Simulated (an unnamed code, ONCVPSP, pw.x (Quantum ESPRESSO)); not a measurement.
From atom to crystal: ONCV potential for B

boron (B), optimised norm-conserving Vanderbilt (ONCV), made with ONCVPSP 4.0.1.1 (patched build) (LDA (Perdew-Wang 92), scalar-relativistic). Core [He], reference 2s2 2p1. Waves: 2s: rc 1.20 bohr, ncon 5, nbas 9, qcut 5.2 1/bohr, 2 projectors, debl 1.3 Ha; 2p: rc 1.95 bohr, ncon 5, nbas 9, qcut 5 1/bohr, 2 projectors, debl 0.8 Ha. Local part: polynomial inside 1.20 bohr (lpopt 4, dvloc0 0 Ha). Core correction: Teter function, parameters optimised by the program.

Atomic tests: cutoffs needed: 12 Ha and 34 Ha (the cutoffs (Ha) at which the residual kinetic energy of the hardest occupied pseudo-wave falls to 1 and 0.1 mHa per electron) The cutoffs count occupied waves only; projector 2 of the s channel, the hardest unoccupied one, needs 61 Ha at the loose tolerance.; ghost test: no bound ghost flagged; no localised positive-energy state flagged; largest excitation error: +47 meV (all-electron minus pseudo) for 2s1 2p0, out of 4 test configurations.

Crystal test: sc B in pw.x 7.5, no spin, 17³ k-points, Fermi–Dirac smearing 0.01 Ry, cutoffs 80/320 Ry. The reference is all-electron LAPW (unnamed code) with the same functional, mesh and smearing; V0 and B0 come from Birch–Murnaghan fits to the pressures at five volumes. Errors are pseudo minus all-electron; Δ is the rms difference of the E(V) curves that follow from these fits, minima aligned, over ±6 % about the mean V0. Mesh and smearing are coarse, so the numbers serve the comparison and aren't converged zero-temperature values; the lattice is a test structure that the element need not adopt.

| V (Å³/atom) | P all-electron (GPa) | P pseudo (GPa) |
| --- | --- | --- |
| 6.193 | 12.68 | 10.69 |
| 6.356 | 5.37 | 3.59 |
| 6.519 | -1.14 | -2.73 |
| 6.682 | -6.94 | -8.37 |
| 6.845 | -12.11 | -13.40 |

All-electron: a0 = 1.865 Å (V0 = 6.49 Å³/atom), B0 = 249.7 GPa.

Pseudopotential: mean pressure error (GPa): -1.62; a0 (Å): 1.861; a0 error (%): -0.22; B0 error (%): -0.5; Δ (meV/atom): 2.4. The largest radius (1.95 bohr) exceeds half the bond length (1.77 bohr), so the spheres overlap, which is one possible source of error among others.

Question: At the middle volume, how do free energy and pressure move when the wave cutoff is lowered (ecutrho kept at four times it)?

Answer:

| cutoff (Ry) | shift of F (meV/atom) | shift of P (GPa) |
| --- | --- | --- |
| 36 | +13.5 | -0.28 |
| 48 | +6.7 | -0.02 |
| 64 | +3.9 | -0.18 |

Input at the middle volume:

```
&control
  calculation='scf', prefix='x', pseudo_dir='./', outdir='./tmp', tstress=.true., disk_io='low'
/
&system
  ibrav=0, nat=1, ntyp=1, ecutwfc=80, ecutrho=320, nbnd=8,
  occupations='smearing', smearing='fd', degauss=0.01
/
&electrons
  conv_thr=1e-09, mixing_beta=0.4, electron_maxstep=70
/
ATOMIC_SPECIES
B 1.0 B.UPF
CELL_PARAMETERS angstrom
  1.86807221 0.00000000 0.00000000
  0.00000000 1.86807221 0.00000000
  0.00000000 0.00000000 1.86807221
ATOMIC_POSITIONS crystal
B 0.0000 0.0000 0.0000
K_POINTS automatic
17 17 17 0 0 0
```

```bash
pw.x < B.scf.in > B.scf.out
```

Lines of the output:

```
Message from routine setup:
     using ibrav=0 with symmetry is DISCOURAGED, use correct ibrav instead
     lattice parameter (alat)  =       3.5301  a.u.
     unit-cell volume          =      43.9924 (a.u.)^3
     number of electrons       =         3.00
     number of Kohn-Sham states=            8
     kinetic-energy cutoff     =      80.0000  Ry
     charge density cutoff     =     320.0000  Ry
     scf convergence threshold =      1.0E-09
     Exchange-correlation= SLA  PW   NOGX NOGC
     number of k points=   165  Fermi-Dirac smearing, width (Ry)=  0.0100
     iteration #  1     ecut=    80.00 Ry     beta= 0.40
     total energy              =      -8.45965605 Ry
     estimated scf accuracy    <       0.00336264 Ry
     iteration #  2     ecut=    80.00 Ry     beta= 0.40
     total energy              =      -8.45943712 Ry
     estimated scf accuracy    <       0.00108347 Ry
     iteration #  3     ecut=    80.00 Ry     beta= 0.40
     total energy              =      -8.45946535 Ry
     estimated scf accuracy    <       0.00000334 Ry
     iteration #  4     ecut=    80.00 Ry     beta= 0.40
     total energy              =      -8.45946571 Ry
     estimated scf accuracy    <       0.00000002 Ry
     iteration #  5     ecut=    80.00 Ry     beta= 0.40
     the Fermi energy is    10.5638 ev
!    total energy              =      -8.45946571 Ry
     estimated scf accuracy    <          1.5E-10 Ry
     smearing contrib. (-TS)   =      -0.00135997 Ry
     The total energy is F=E-TS. E is the sum of the following terms:
     one-electron contribution =       3.86655418 Ry
     hartree contribution      =       0.07180934 Ry
     xc contribution           =      -5.16286318 Ry
     ewald contribution        =      -7.23360608 Ry
     convergence has been achieved in   5 iterations
          total   stress  (Ry/bohr**3)                   (kbar)     P=      -27.33
```

The run at the middle volume (165 k-points, 5 iterations) took about 10 s on one core of a shared host (Neoverse-N1, 64 threads, 124 GiB, load 52).
